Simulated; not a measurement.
An unnamed-code input:

```yaml
crystal:
  lattice:
    - [0.0, 2.5158775227, 2.5158775227]
    - [2.5158775227, 0.0, 2.5158775227]
    - [2.5158775227, 2.5158775227, 0.0]
  atoms:
    - { symbol: Bi, position: [0.0, 0.0, 0.0] }
hamiltonian:
  xc: hse06
  pseudopotentials:
    kind: paw
    paw:
      Bi: "pseudopotentials/Bi.paw"
basis:
  ecutwfc: 420
  fft_grid_basis: typed
kpoints:
  mp_grid: { grid: [6, 6, 6], shift: [0, 0, 0] }
magnetization:
  spin_polarized: false
scf:
  occupations: { method: fermi_dirac, width: 0.1 }
```

Terminal output

```
Engine: dft, aarch64-unknown-linux-gnu
Pseudopotentials: kind: paw
Pseudopotential: Bi, paw, valence charge 15, recommended cutoff 420 eV (normal) 
Functional definition: HSE06
  parameter a = 0.25
  parameter omega = 0.11/bohr
  exchange = pbe_x - a*pbe_x_sr(omega) + a*exact_x_sr(omega)
  correlation = pbe_c
Crystal: 1 atoms, lattice volume = 31.849 Å³
Basis set: ecut = 420 eV, 609 PW (Γ)
Bands: 12, of which v1, the nominal top of the filled ones, is band 8 counted from 1 (7 counted from 0)
Symmetry: 48 space group operations
Space group: Fm-3m (ITA 225), of the structure as read, at distance tolerance 3.2e-5 Å
k-points: 16 of 216
Non-local potential: Bi, projectors of the file, l = 0: 2, l = 1: 2, l = 2: 2, l = 3: 2
PAW form: soft (Blöchl's): semilocal exchange-correlation on the pseudo side does not see the compensation charge
PAW frozen core: Bi, regenerated for the run's functional, and the local potential with it (the file was generated under x = pbe(κ = 0.804, μ = 0.2195149727645171), c = pbe(β = 0.06672455060314922))
PAW one-centre angular grid: Bi, 590 points (default); XC on 64 Gauss nodes
Initial density: superposition of atomic densities (neutral atoms: chi_scale 0, normalization atom), corrected by the library's trained network
Initial wavefunctions: pseudopotential atomic-orbital guess
Functional: x = pbe(κ = 0.804, μ = 0.2195149727645171), c = pbe(β = 0.06672455060314922), warm-up for x = pbe(κ = 0.804, μ = 0.2195149727645171) + 0.25 (exact − pbe) at short range (hse, ω = 0.20786987370883472 Å⁻¹), c = pbe(β = 0.06672455060314922); HSE06 as pw.x's `hse` composes it (authors' and Libxc's form: `xc: wpbeh`)
SCF iter   1: F=—  HF=-12396.427803 eV  |F-HF|=—  |Δ(HF+E_count)|=         —  Δρ=8.98e-4  dr2=1.44e-4  ethr=1.77e-3  ⟨swp⟩=12.4  Hψ=1032  notcnv=0
SCF iter   2: F=—  HF=-12396.428361 eV  |F-HF|=—  |Δ(HF+E_count)|=   5.58e-4  Δρ=3.88e-4  dr2=2.63e-5  ethr=9.61e-7  ⟨swp⟩=4.4  Hψ=594  notcnv=0  defer=2
iter 3 solved again at ethr=8.57e-9 eV; its pass at ethr=1.75e-7 eV (dr2=1.29e-6 eV) is discarded
SCF iter   3: F=—  HF=-12396.428401 eV  |F-HF|=—  |Δ(HF+E_count)|=   4.01e-5  Δρ=8.96e-5  dr2=1.37e-6  ethr=8.57e-9  ⟨swp⟩=2.4  Hψ=679  notcnv=0
SCF iter   4: F=—  HF=-12396.428403 eV  |F-HF|=—  |Δ(HF+E_count)|=   2.20e-6  Δρ=1.01e-5  dr2=1.28e-8  ethr=8.57e-9  ⟨swp⟩=3.0  Hψ=368  notcnv=0
SCF iter   5: F=-12396.428403 eV  HF=-12396.428403 eV  |F-HF|=3.51e-10  |Δ(HF+E_count)|=   1.39e-8  Δρ=1.93e-6  dr2=5.51e-10  ethr=8.55e-11  ⟨swp⟩=4.1  Hψ=493  notcnv=0
SCF 1 converged in 5 iterations: F = -12396.428403 eV  dr2 = 5.51e-10
Initial density: handed on by an earlier stage of this run
Initial wavefunctions: those handed on with the density
Functional: x = pbe(κ = 0.804, μ = 0.2195149727645171) + 0.25 (exact − pbe) at short range (hse, ω = 0.20786987370883472 Å⁻¹), c = pbe(β = 0.06672455060314922); HSE06 as pw.x's `hse` composes it (authors' and Libxc's form: `xc: wpbeh`)
Exchange kernel: α = 0.2500, screened, ω = 0.2079 Å⁻¹, Wigner–Seitz truncation, v(0) = 1045.5359 eV·Å³, q-mesh 6×6×6, nearest image of the exchange supercell L = 21.35 Å, pair-density grid 15×15×15, without the augmentation charges, whose exchange is taken in its separable form by FFT convolution over the k-point mesh (sized by the pseudopotential files, 20×20×20 at the most), smooth part of the exact exchange by density-matrix convolution
Frozen-core exchange: fock
iter 1 solved again at ethr=2.07e-5 eV; its pass at ethr=1.00e-1 eV (dr2=3.11e-3 eV) is discarded
SCF iter   1: F=—  HF=-12400.115744 eV  |F-HF|=—  |Δ(HF+E_count)|=         —  Δρ=4.46e-3  dr2=3.44e-3  ethr=2.07e-5  ⟨swp⟩=4.8  Hψ=1036  notcnv=0
SCF iter   2: F=—  HF=-12400.114926 eV  |F-HF|=—  |Δ(HF+E_count)|=   8.18e-4  Δρ=1.56e-3  dr2=5.32e-4  ethr=2.07e-5  ⟨swp⟩=2.5  Hψ=321  notcnv=0
SCF iter   3: F=—  HF=-12400.116719 eV  |F-HF|=—  |Δ(HF+E_count)|=   1.79e-3  Δρ=7.50e-4  dr2=9.39e-5  ethr=2.69e-6  ⟨swp⟩=4.0  Hψ=441  notcnv=0
SCF iter   4: F=—  HF=-12400.116707 eV  |F-HF|=—  |Δ(HF+E_count)|=   1.20e-5  Δρ=9.69e-5  dr2=2.79e-6  ethr=5.99e-7  ⟨swp⟩=2.6  Hψ=325  notcnv=0  defer=1
SCF iter   5: F=-12400.116722 eV  HF=-12400.116722 eV  |F-HF|=4.67e-8  |Δ(HF+E_count)|=   1.57e-5  Δρ=4.48e-5  dr2=3.46e-7  ethr=9.73e-9  ⟨swp⟩=4.2  Hψ=641  notcnv=0  defer=1
SCF 2 stopped early in 5 iterations: F = -12400.116722 eV  dr2 = 3.46e-7
hybrid outer 1: dexx = +1.880e-3 eV, tail = 7.31e-6 eV
Exchange kernel: α = 0.2500, screened, ω = 0.2079 Å⁻¹, Wigner–Seitz truncation, v(0) = 1045.5359 eV·Å³, q-mesh 6×6×6, nearest image of the exchange supercell L = 21.35 Å, pair-density grid 15×15×15, without the augmentation charges, whose exchange is taken in its separable form by FFT convolution over the k-point mesh (sized by the pseudopotential files, 20×20×20 at the most), smooth part of the exact exchange by density-matrix convolution
Frozen-core exchange: fock
SCF iter   1: F=—  HF=-12400.116639 eV  |F-HF|=—  |Δ(HF+E_count)|=         —  Δρ=1.53e-5  dr2=5.97e-8  ethr=2.44e-7  ⟨swp⟩=5.2  Hψ=477  notcnv=0
SCF iter   2: F=-12400.116639 eV  HF=-12400.116639 eV  |F-HF|=6.67e-9  |Δ(HF+E_count)|=   1.86e-7  Δρ=9.52e-6  dr2=1.46e-8  ethr=3.50e-10  ⟨swp⟩=4.3  Hψ=555  notcnv=0
SCF 3 converged in 2 iterations: F = -12400.116639 eV  dr2 = 1.46e-8
hybrid outer 2: dexx = +6.590e-8 eV, tail = 3.66e-8 eV, Δε = 1.94e-3 eV (about 1.81e-4 eV left of the loop's levels)
hybrid SCF converged: 2 outer / 7 inner (+5 warm-up), last move |dexx| = 6.59e-8 eV, tail = 3.66e-8 eV
Stability not checked: this state was not tested for a lower state beside it, because the functional holds exact exchange (a hybrid, or Hartree-Fock), whose exchange loop this test does not read (fock_operator; see scf.lower_state_search)
Free energy (F): -12400.116639 eV
Frozen-core exchange: fock
Harris-Foulkes:  -12400.116639 eV  (|F-HF|=6.67e-9)
Internal energy: -12400.091646 eV  (E = F + TS)
E sigma→0 (E₀):  -12400.104143 eV
Entropy (-TS):   -0.024993 eV (-24.993 meV/atom)
Fermi energy:    11.633254 eV
--- Per-component energies (eV) ---
  E_band       = -113.536456
  E_kinetic    = 300.112613
  E_local      = -1416.431457  (includes V_loc(G=0)·N_el)
  E_nonlocal   = 561.554822
  E_hartree    = 449.204208
  E_xc         = -121.300196
  E_vxc        = -114.867555  (∫ρ·V_xc dr)
  E_exx        = -34.729096  (= α·E_x^exact, valence–valence)
  E_paw        = -10662.569448  (= ΣΔE_a)
  E_vpaw       = -272.854690  (= ΣTr[D̂ρ^β])
  E_aug_tail   = -0.000426  (compensation charges beyond the density's cutoff)
  E_ewald      = -1476.084116
  E_core_change = 0.151452  (= ΣΔE_core)
  E_smearing   = -0.024993  (= −TS)
  E_closure    = -0.000000  (closes the sum)
  Σ components = -12400.116639   (vs F -12400.116639, Δ=0.00e0)
--- Band table (eV; the first three rows and the last of 16) ---
  k-point 0: bands = ["-13.8994", "-13.8994", "-13.8994", "-13.8277", "-13.8277", "-3.5207", "16.7374", "16.7374", "16.7374", "20.6457"]
  k-point 1: bands = ["-13.8971", "-13.8838", "-13.8838", "-13.8239", "-13.8239", "-3.0007", "12.7138", "16.2121", "16.2121", "19.7681"]
  k-point 2: bands = ["-13.8947", "-13.8842", "-13.8842", "-13.7846", "-13.7846", "-1.5653", "7.8959", "15.4053", "15.4053", "19.1522"]
  k-point 15: bands = ["-13.9189", "-13.8927", "-13.8015", "-13.7878", "-13.7406", "0.9502", "7.2553", "9.6232", "10.4498", "18.9924"]
  guard bands above this table: 2 of the run's 12 bands. The solve was not asked for them (output.publish_guard_bands: true or output.eigenvalues: true publishes all)
```

Command:

```sh
dft run input.yaml --threads 4 --pin off --max-ram 8192MiB --backend cpu --events-out ev --progress --plain --runs-dir out
```

On 4 threads of Arm Neoverse V1 (shared host) this took about 4 s of wall time and 11 s of CPU time, with 0.9 GiB at the peak.
